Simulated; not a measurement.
**SrHg3 in the AuCu3-type structure**

Level of theory: DFT, PBEsol, scalar-relativistic, no spin polarisation; plane waves to 420 eV with PAW datasets, 8×8×8 k-mesh, Gaussian smearing of 0.05 eV; PAW files: the program's generated set soft_2.

```yaml
crystal:
  lattice:
    - [4.72538, 0.00000, 0.00000]
    - [0.00000, 4.72538, 0.00000]
    - [0.00000, 0.00000, 4.72538]
  atoms:
    - { symbol: Sr, position: [0.00000, 0.00000, 0.00000] }
    - { symbol: Hg, position: [0.00000, 0.50000, 0.50000] }
    - { symbol: Hg, position: [0.50000, 0.50000, 0.00000] }
    - { symbol: Hg, position: [0.50000, 0.00000, 0.50000] }
```

The cell came from substitution into a structure type; whether the compound takes it is for experiment to say.

Cell and atoms are those of this level's equilibrium.

The cell has space group Pm-3m (read at 0.01 Å). In it the stress is 0.00, 0.00, 0.00, 0.00, 0.00, 0.00 GPa and the largest force component 0.000 eV/Å. Each change below starts from this cell, without further relaxation. Stress is in GPa, positive in compression, in the order xx, yy, zz, yz, xz, xy; energies are counted from the cell above and are free energies with the smearing's entropy, which match forces and stress in a metal.

What happens when atom 4 (Hg) is moved by 0.12 Å along x?

The energy changes by 14.2 meV per cell, and the force on it along the shift is -0.239 eV/Å (−F/u = 2.00 eV/Å²). Stress: 0.11, 0.05, 0.12, 0.00, 0.00, 0.00.
```tsv
atom	Fx (eV/Å)	Fy	Fz
Sr1	0.204	0.000	0.000
Hg2	0.058	0.000	0.000
Hg3	-0.023	0.000	0.000
Hg4	-0.239	0.000	0.000
```
In a harmonic crystal the energy would rise by −½F·u = ½ × 2.00 × 0.12² eV = 14.4 meV, which matches.

What stress follows from an engineering strain of 1 % in xx, atoms carried along?

-0.55, -0.27, -0.27, 0.00, 0.00, 0.00 GPa; the energy changes by 1.8 meV per cell.
The change of the stress over the strain gives a clamped-atom stiffness of about 55 GPa for this component, a secant value that lies under the elastic constant in tension and over it in compression, by several per cent for each per cent of strain.
In a harmonic crystal the energy would rise by V(½Cε² − σ₀ε), with σ₀ the stress of the unstrained cell, = 1.8 meV, which matches.

Scalar-relativistic only: spin–orbit splittings of the heavy atoms' levels are missing.

Cost: 3 timed runs behind this (PBEsol single point; inputs of 4 atoms) needed 8 to 21 s of wall time each, on 4 threads (processor not recorded). The program was a development build.
